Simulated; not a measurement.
What moves the spin moment of the cell of FeP?

```
CELL_PARAMETERS angstrom
0.00000 2.34567 2.34567
2.34567 0.00000 2.34567
2.34567 2.34567 0.00000
ATOMIC_POSITIONS crystal
Fe 0.00000 0.00000 0.00000
P 0.50000 0.50000 0.50000
```

Atoms are numbered in the order listed.

The cell was built from the rocksalt type and relaxed in the same program, and has space group Fm-3m; it needn't be a known or the stable phase.

Other magnetic orders may lie lower; this is the state that the run reached.

The calculation used DFT, PBE, all-electron LAPW, scalar-relativistic.

Numerical set-up: a Γ-centred 13×13×13 k mesh, Fermi–Dirac smearing of 0.05 eV, basis error target 1 meV/atom, spin-polarised from start moments Fe1 3 μB.

In this reference run the spin moment of the cell is 1.79 μB. Each change below is made alone, on the same k mesh, with fractional coordinates held unless an atom is moved; x, y and z are the Cartesian axes. Moments of metals move by some hundredths of a μB with the k mesh.

**Question.** Order the changes by the shift of the spin moment of the cell, most negative first.
A. atom 2 (P) moved by (0.0000, 0.0000, 0.2000) Å
B. volume scaled by 1.05
C. equal xy, yz and zx engineering shear strains of +3 %
D. volume scaled by 1.025
E. volume scaled by 0.975
F. volume scaled by 0.95

**Answer.** F (-0.52 μB), A (-0.38 μB), E (-0.10 μB), C (-0.04 μB), D (+0.21 μB), B (+0.37 μB).

Cost: 7 timed runs behind this (inputs of 2 atoms) needed 34 s to 2.4 min of wall time each (median 46 s), on one thread (processor not recorded). The program was a development build.
